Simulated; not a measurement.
Level of theory: DFT PBE, scalar-relativistic, plane waves, PAW. All cells share a 420 eV cutoff and Γ-centred k meshes spaced at most about 0.3 Å⁻¹ (about 0.25 or finer for metals, 2π included). No spin polarisation in the final relaxations.

Temperature and zero-point effects are left out.

Compare these two cells of Zn2GaO2, each relaxed at this level.

A. Space group P-3m1 (No. 164), trigonal, a = 3.335 Å, c = 8.154 Å. Zn has 3 O at 1.93 Å, 1 O at 2.40 Å, 3 Zn at 3.07 Å, 6 Zn at 3.34 Å and 3 Ga at 3.46 Å; around Ga lie 6 Ga at 3.34 Å, 6 O at 3.46 Å and 6 Zn at 3.46 Å; O is surrounded by 3 Zn at 1.93 Å, 1 Zn at 2.40 Å, 3 O at 3.08 Å, 6 O at 3.34 Å and 3 Ga at 3.46 Å.

B. Space group I4/mmm (No. 139), tetragonal, a = 3.873 Å, c = 9.045 Å. Zn has 4 O at 2.08 Å, 5 Ga at 3.01–3.13 Å and 5 Zn at 3.02–3.12 Å; Ga has 8 O at 2.98 Å and 10 Zn at 3.01–3.13 Å; around O lie 4 Zn at 2.08 Å, 4 O at 2.74 Å and 4 Ga at 2.98 Å.

Question: Which form is favoured at zero pressure, and by what margin per atom?

Answer: A is lower, by 245 meV/atom. A has space group P-3m1 (No. 164), 15.7 Å³/atom and no gap on its mesh; B has space group I4/mmm (No. 139), 13.6 Å³/atom and no gap. Counting O atoms around Ga and Zn (those within 1.25 times the shortest such distance or 1.15 times the sum of covalent radii, 1.27 where that leaves under three; a plus sign parts nearer from farther groups; the shortest distance is added where it exceeds 1.18 times the sum of covalent radii), A has Zn 3+1, Ga 6 from 3.5 Å and B has Zn 4, Ga 8 from 3.0 Å. Both come from invented guesses.

No dispersion correction is applied, so the spacing and binding between layers, chains or molecules are poorly described (P-3m1), and this can change margins and order among such cells. In P-3m1, I4/mmm an odd number of electrons in the primitive cell allows no gap without spin; a larger cell or a magnetic state could open one. A magnetic state wasn't ruled out in cells without spin, among them I4/mmm. Cells relaxed within their symmetry can be saddle points.

The trigonal form lies 245 meV/atom below the tetragonal one, and the Zn–O network probably accounts for much of this. In A, each Zn has three short bonds at 1.93 Å and a weak fourth contact at 2.40 Å, as in nearly flattened ZnO layers. B has four equal but stretched bonds at 2.08 Å and pushes oxygens to within 2.74 Å of each other, which adds closed-shell and electrostatic repulsion.

Neither cell has a real Ga–O bond. With Zn(II) and oxide ions the charges already balance, leaving Ga formally zero-valent, so both resemble zinc oxide interleaved with gallium more than a mixed oxide. The carriers are then probably largely Ga s and p electrons. This is an unlikely arrangement for an element that binds oxygen as readily as gallium does.

B is the denser form, so compression should narrow the gap in enthalpy. The ordering of the two cells doesn't show that either would survive against separation into zinc oxide and gallium metal.

Of two of the runs behind this (PBE cell relaxation; inputs of 5 atoms), the shorter took 1.8 min of wall time and the longer 1.9 min, on one thread of Arm Neoverse V1. Launch command: `dft run input.yaml --threads 1 --pin off --max-ram 2560MiB --backend cpu --events-out ev --progress --plain --runs-dir out`. The hosts were shared, so the times are rough. The program was a development build.
